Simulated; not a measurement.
A crystal relaxed with r2SCAN has space group R-3m:H (No. 166) and a = 4.313 Å, c = 21.142 Å.

```
atom  site       x       y       z
  Xx    3a  0.0000  0.0000  0.0000
  Pb    3b  0.6667  0.3333  0.8333
  Se    6c  0.3333  0.6667  0.9193
```

r2SCAN gives a direct gap of 0.09 eV at F. A second conduction valley, at Γ, lies only 2 meV higher, so their order isn't settled. The PBE gap is direct at S₂–F (0.90 of the way from S₂): 0.05 eV. (With 0.02 eV of smearing so small a gap leaves both edges partly filled, and it could close between the points sampled.) A second conduction valley, at Γ, lies only 26 meV higher, so their order isn't settled. Meshes: r2SCAN 8×8×8, PBE 8×8×8.

Problem. Which element is Xx?
A. Si
B. Ti
C. Sn
D. Ge

Solution. C. Xx is Sn: SnPbSe2 as one 4-atom ordering (R-3m) on the rocksalt lattice. Around Sn lie 6 Se at 3.02 Å; around Pb lie 6 Se at 3.08 Å; around Se lie 3 Sn at 3.02 Å and 3 Pb at 3.08 Å.

Simulation only: spin-unpolarised, and no claim that this is the phase found in nature.

Spin-orbit coupling is left out; in compounds of Pb, Bi, Tl or Hg it can lower a gap by up to about 1 eV, split its edges or invert the bands.

Wall-clock times with 4 atoms in the input: PBE band structure, 22 s; r2SCAN single point, 45 s; r2SCAN relaxation, 91 s; PBE relaxation, 2.4 min. They ran on 2 threads of Arm Neoverse N1. The times give a sense of scale, and aren't a controlled comparison. The hosts were shared with other jobs. The program was a development build.
